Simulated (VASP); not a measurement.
# TePt in VASP: convergence with ENCUT

Input of the first run (ENCUT 200 eV); the others differ in this setting and in those tied to it:

INCAR

```
SYSTEM = TePt
PREC = Accurate
ENCUT = 200
EDIFF = 1E-6
ISMEAR = 0
SIGMA = 0.02
LREAL = .FALSE.
LASPH = .TRUE.
NELM = 100
ALGO = Normal
ISIF = 2
LWAVE = .FALSE.
LCHARG = .FALSE.
GGA = PE
```

KPOINTS

```
regular mesh
0
G
  6 6 6
  0 0 0
```

The input POSCAR:

```
TePt
1.0
    0.0000000000      2.8730281600      2.8730281600
    2.8730281600      0.0000000000      2.8730281600
    2.8730281600      2.8730281600      0.0000000000
Te Pt
1 1
Direct
    0.7535580000      0.7458960000      0.7513710000
    0.0032420000     -0.0005540000     -0.0005300000
```

Potentials or basis: VASP PAW PBE potentials, release 64 (Te, Pt).

Launch:

```console
$ cat potpaw_PBE.64/Te/POTCAR potpaw_PBE.64/Pt/POTCAR > POTCAR
$ mpirun -np 1 vasp_std > vasp.out
```

The cell isn't the ideal one: atoms moved at random, drawn with an rms of 0.02 Å.

The cell was built by a generator and needn't be a form met in nature.

Hardware: 1 thread of Intel(R) Xeon(R) Platinum 8488C (Sapphire Rapids) (shared host).

Problem. The values tried are 200 eV, 250 eV, 300 eV, 350 eV, 400 eV, 450 eV, 500 eV, 600 eV, 800 eV, loosest first. From which on does the energy stay within 1 meV/atom of the tightest run that finished?

Solution. From 350 eV on.

```
 ENCUT  energy less the tightest run, at zero smearing (meV/atom)  largest force (eV/Å)  SCF cycles  CPU time (s)  peak memory (GiB)
200 eV                                                      19.06                 0.160          13            14               0.13
250 eV                                                      -2.98                 0.156          13            15               0.15
300 eV                                                      -2.61                 0.156          13            15               0.15
350 eV                                                       0.14                 0.156          13            30               0.18
400 eV                                                       0.17                 0.156          13            28               0.19
450 eV                                                       0.02                 0.156          11            23                0.2
500 eV                                                       0.02                 0.156          13            42               0.22
600 eV                                                      -0.06                 0.156          11            45               0.24
800 eV                                                       0.00                 0.156          11            79               0.34
```

Against the tightest run, the largest force stays within 0.005 eV/Å from 200 eV on. The tightest run that finished is the yardstick and may itself not be fully converged.

The run has no spin-orbit coupling, so splittings on Pt, Te are missing.
